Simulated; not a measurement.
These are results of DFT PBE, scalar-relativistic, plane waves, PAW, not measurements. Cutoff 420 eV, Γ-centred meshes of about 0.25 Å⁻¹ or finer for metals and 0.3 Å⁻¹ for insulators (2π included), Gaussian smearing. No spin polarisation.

All energies are static (0 K, no zero-point motion).

Compare these two cells of La3YO2, each relaxed at this level.

A.

```xyz
6
Lattice="5.3005 0.0000 0.0000 0.0000 5.3005 0.0000 0.0000 0.0000 4.8671" Properties=species:S:1:pos:R:3 pbc="T T T"
La    2.6503    2.6503    0.0000
La    0.0000    2.6503    2.4335
La    2.6503    0.0000    2.4335
Y     0.0000    0.0000    0.0000
O     2.6503    2.6503    2.4335
O     0.0000    0.0000    2.4335
```

B.

```xyz
6
Lattice="3.9106 2.2578 3.1050 -3.9106 2.2578 3.1050 0.0000 -4.5155 3.1050" Properties=species:S:1:pos:R:3 pbc="T T T"
La    0.0000   -2.2578    1.5525
La    1.9553    1.1289    1.5525
La   -1.9553    1.1289    1.5525
Y     0.0000    0.0000    4.6575
O     0.0000    0.0000    6.8894
O     0.0000    0.0000    2.4257
```

**Question.** Which is lower in energy, and by how much?

**Answer.** A is lower, by 43 meV/atom. A has space group P4/mmm (No. 123), 22.8 Å³/atom and no gap on its mesh; B has space group R-3m (No. 166), 27.4 Å³/atom and no gap. Counting O atoms around La and Y (those within 1.25 times the shortest such distance or 1.15 times the sum of covalent radii, 1.27 where that leaves under three; a slash parts the counts of unlike sites), A has La 2/4, Y 2 and B has La 2, Y 2. The denser one is the lower, and pressure would at first widen the difference. In A, La on a site of symmetry 4/mmm has 2 O at 2.43 Å, 8 La at 3.60 Å and 4 Y at 3.75 Å; around Y lie 2 O at 2.43 Å and 12 La at 3.60–3.75 Å; O on its first site has 2 La at 2.43 Å and 4 La at 2.65 Å; 2 more sites not described. In B, around La lie 2 O at 2.42 Å, 4 Y at 3.84–3.91 Å and 8 La at 3.84–3.91 Å; around Y lie 2 O at 2.23 Å and 12 La at 3.84–3.91 Å; around O lie 1 Y at 2.23 Å and 3 La at 2.42 Å. Both come from trial cells of a structure search.

With atoms moved at random, A and B came back.

Wall-clock times, where recorded: PBE cell relaxation (2 runs, 6 atoms), 39 to 69 s each on one thread; PBE phonon run, 3.5 min on 3 threads. They ran on Intel Xeon Platinum 8488C (Sapphire Rapids). Launch command of the longest: `dft run input.yaml --threads 3 --pin off --max-ram 7680MiB --backend cpu --events-out ev --progress --plain --runs-dir out`. Each time covers all that its run computed. The hosts were shared with other jobs. The program was a development build.
